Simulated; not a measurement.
**Notes on NiSb**

```
Ni Sb
1.0
     0.00000    2.73730    2.73730
     2.73730    0.00000    2.73730
     2.73730    2.73730    0.00000
Ni Sb
1 1
Direct
  0.00000 0.00000 0.00000
  0.50000 0.50000 0.50000
```

Single point with PBE, with U_eff = 4.41 eV on Ni d (all-electron-ortho-atomic projectors), collinear spin. Cutoff 420 eV, PAW datasets, 7×7×7 Γ-centred k mesh, gaussian filling (width 0.0788 eV).

Magnetic state (reached from a saved solution, and it need not be the lowest): Ni1 up.

**Question.** Give the spin moments.

**Answer.** Ni1 +0.59 μB of spin moment in Bader basins; net size 0.47 μB a cell.

**Question.** What happens at the Fermi level?

**Answer.** It is a metal, with about 1.1 states/eV a cell as the mean within 0.25 eV of the Fermi level, mostly Sb p (57 %) and Ni d (30 %).

**Question.** Give the Bader charges.

**Answer.** Bader charges in e: Ni -0.13, Sb +0.13. In the mean Sb gives up most and Ni takes most, against the order of Pauling's electronegativities.

**Question.** What do density and ELF say about some of the short contacts?

**Answer.** Ni–Sb at 2.74 Å: least valence density 0.29 e/Å³ and ELF 0.39 there. These are pseudo-fields; inside the PAW spheres they differ from the all-electron ones.

Origin: a known structure type with other elements, at an estimated volume, so it need not be a known compound.

Run time: the run behind this (2 atoms in its input) took 95 s (wall time) on one thread (processor not recorded). The program was a development build.
